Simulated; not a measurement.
Theory: DFT PBE, scalar-relativistic, plane waves, PAW. All cells share a 420 eV cutoff and Γ-centred k meshes spaced about 0.3 Å⁻¹ or finer (0.25 for metals, 2π included). No spin polarisation.

These are static total energies at zero pressure.

Two relaxed structures of SiBN₂:

1.

```yaml
crystal:
  lattice:
    - [2.98537, -3.33221, 0.00000]
    - [2.98537, 3.33221, 0.00000]
    - [-2.12127, 0.00000, 3.62413]
  atoms:
    - { symbol: Si, position: [0.34172, 0.65828, 0.75000] }
    - { symbol: Si, position: [0.65828, 0.34172, 0.25000] }
    - { symbol: B, position: [0.01944, 0.98056, 0.25000] }
    - { symbol: B, position: [0.98056, 0.01944, 0.75000] }
    - { symbol: N, position: [0.00840, 0.27775, 0.59557] }
    - { symbol: N, position: [0.72225, 0.99160, 0.90443] }
    - { symbol: N, position: [0.27775, 0.00840, 0.09557] }
    - { symbol: N, position: [0.99160, 0.72225, 0.40443] }
```

2.

```yaml
crystal:
  lattice:
    - [5.33437, 0.00000, 0.00000]
    - [0.00000, 6.35883, 0.00000]
    - [0.00000, 0.00000, 4.70583]
  atoms:
    - { symbol: Si, position: [0.84780, 0.15258, 0.01072] }
    - { symbol: Si, position: [0.15220, 0.84742, 0.51072] }
    - { symbol: Si, position: [0.65220, 0.65258, 0.51072] }
    - { symbol: Si, position: [0.34780, 0.34742, 0.01072] }
    - { symbol: B, position: [0.60552, 0.28157, 0.51521] }
    - { symbol: B, position: [0.39448, 0.71843, 0.01521] }
    - { symbol: B, position: [0.89448, 0.78157, 0.01521] }
    - { symbol: B, position: [0.10552, 0.21843, 0.51521] }
    - { symbol: N, position: [0.14671, 0.76564, 0.86326] }
    - { symbol: N, position: [0.59248, 0.23897, 0.82580] }
    - { symbol: N, position: [0.85329, 0.23436, 0.36326] }
    - { symbol: N, position: [0.40752, 0.76103, 0.32580] }
    - { symbol: N, position: [0.35329, 0.26564, 0.36326] }
    - { symbol: N, position: [0.90752, 0.73897, 0.32580] }
    - { symbol: N, position: [0.64671, 0.73436, 0.86326] }
    - { symbol: N, position: [0.09248, 0.26103, 0.82580] }
```

**Question.** Which is lower in energy, and by how much?

**Answer.** Cell 2 is lower, by 229 meV/atom. Cell 1 has space group C2/c (No. 15), 9.0 Å³/atom and no gap on its mesh; cell 2 has space group Pna2_1 (No. 33), 10.0 Å³/atom and no gap. Counting N atoms around B and Si (those within 1.25 times the shortest such distance or 1.15 times the sum of covalent radii, 1.27 where that leaves under three), cell 1 has Si 4, B 4 and cell 2 has Si 3, B 3. The lower one is the more open, so pressure narrows the difference. Both come from trial cells of a structure search, whose lowest cell (P-3m1, 12.7 Å³/atom) lies 59 meV/atom below the lower of the two.

Trial moments fell under 0.15 μB along the way in C2/c and Pna2_1; another start might hold them. Cells relaxed within their symmetry can be saddle points. Some structure types and database cells were kept out of the candidates from the start, so a known form may be missing.

Wall times with 8 to 16 atoms in the input, where recorded: PBE single point (4 runs), 17 s to 1.9 min each; PBE cell relaxation (3 runs), 16 s to 8.1 min each. They ran on one thread of Arm Neoverse V1. Launch command: `dft run input.yaml --threads 1 --pin off --max-ram 2560MiB --backend cpu --events-out ev --progress --plain --runs-dir out`. Each time covers all that its run computed. The hosts were shared, so the times are rough. The program was a development build.
